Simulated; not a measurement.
Computed with DFT PBE, scalar-relativistic, plane waves, PAW. Settings: cutoff 420 eV, Γ-centred meshes spaced at most about 0.3 Å⁻¹, and about 0.25 Å⁻¹ or finer for metals (2π included), Gaussian smearing. No spin polarisation.

Each guess is relaxed in cell and atoms at zero pressure, on a coarse mesh first where it starts far from rest and then on a converged one. The steps can't lower the symmetry of the start, but it can rise. Energies are static (0 K, no zero-point motion).

Two unrelaxed guesses for Li3Ge2:

A.

```
Li Ge
1.0
     4.28576    0.00000    0.00000
    -2.14288    3.71158    0.00000
     0.00000    0.00000    4.79852
Li Ge
3 2
Direct
  0.50000 0.00000 0.42989
  0.00000 0.50000 0.42989
  0.50000 0.50000 0.42989
  0.00000 0.00000 0.80286
  0.00000 0.00000 0.33723
```

B.

```
Li Ge
1.0
     3.25977    0.00000    0.00000
    -1.62988    2.82304    0.00000
     0.00000    0.00000   11.30930
Li Ge
3 2
Direct
  0.00000 0.00000 0.00000
  0.33333 0.66667 0.21942
  0.66667 0.33333 0.78058
  0.66667 0.33333 0.41489
  0.33333 0.66667 0.58511
```

Question: Where do they end, and which end is lower?

Answer: B ends lower, by 156 meV/atom. A: P6mm at 15.3 Å³/atom → P6/mmm at 23.2 Å³/atom; B: P-3m1 at 20.8 Å³/atom → P-3m1 at 20.1 Å³/atom. Counting Ge atoms around Li (those within 1.25 times the shortest such distance or 1.15 times the sum of covalent radii; a plus sign parts nearer from farther groups; the shortest distance is added where it is long for a bond; a slash parts the counts of unlike sites), the end of A has Li 4 and the end of B has Li 3/6+6 from 5.0 Å. The end of A holds Ge–Ge chains (shortest 2.49 Å); in the end of B the shortest Ge–Ge distance is 2.68 Å, near bonding range too. End of A. Conventional cell: a = 5.142 Å, c = 5.057 Å. Around Li lie 4 Li at 2.57 Å and 4 Ge at 2.87 Å; Ge has 2 Ge at 2.49–2.57 Å and 6 Li at 2.87 Å. End of B. Conventional cell: a = 3.215 Å, c = 11.233 Å. Li on a site of symmetry -3m has 12 Li at 3.17–3.22 Å; Li on a site of symmetry 3m is surrounded by 3 Ge at 2.79 Å and 9 Li at 3.17–3.22 Å; Ge is surrounded by 3 Ge at 2.68 Å, 3 Li at 2.79 Å and 6 Ge at 3.22 Å.

Ends held by symmetry can be saddle points.
